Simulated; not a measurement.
Is this ZrTiGe4 structure stable?

The cell was found from a structure generator's guess, not taken from experiment.

All numbers below come from DFT PBE, scalar-relativistic, plane waves, PAW. The final run on the 6-atom cell used 420 eV, a Γ-centred 10×10×10 mesh, 0.10 eV smearing and no spin polarisation.

```cif
data_structure
_symmetry_space_group_name_H-M 'P 1'
_symmetry_Int_Tables_number 1
_cell_length_a 6.3322
_cell_length_b 5.2155
_cell_length_c 5.1307
_cell_angle_alpha 75.468
_cell_angle_beta 52.873
_cell_angle_gamma 51.659
_cell_volume 103.87
loop_
_atom_site_label
_atom_site_type_symbol
_atom_site_fract_x
_atom_site_fract_y
_atom_site_fract_z
_atom_site_occupancy
Zr1 Zr 0.75000 0.75000 0.75000 1
Ti1 Ti 0.00000 0.00000 0.00000 1
Ge1 Ge 0.33653 0.66347 0.33653 1
Ge2 Ge 0.66347 0.33653 0.66347 1
Ge3 Ge 0.41569 0.08431 0.41569 1
Ge4 Ge 0.08431 0.41569 0.08431 1
```

The zero of energy is the elements' standard structures at the same level; no fitted shifts are applied.

**Question.** These tests were run: energy against the elements; random kick, then relaxation without symmetry; phonons at Γ. What do they show?

**Answer.**

```tsv
test	result
energy against the elements	−0.47 eV/atom
random kick, then relaxation without symmetry	returns
phonons at Γ	lowest optical mode 80 cm⁻¹
```

It fails none of these tests. Other phases of the system weren't compared here, so this isn't yet thermodynamic stability. Phonons away from Γ weren't computed.

The kick test ran on a coarse mesh. The run for the phonons used a 10×10×10 k mesh and Fermi–Dirac smearing of 0.15 eV.

Wall-clock times, where recorded: PBE single point (2 runs, 6 atoms), 2.6 to 11 s each; PBE cell relaxation (6 atoms), 59 s; PBE phonon run, 12 min. They ran on 4 threads of Arm Neoverse V2. Launch command: `dft run input.yaml --threads 4 --pin off --max-ram 8192MiB --backend cpu --events-out ev --progress --plain --runs-dir out`. Each time covers all that its run computed. The hosts were shared with other jobs. The program was a development build.
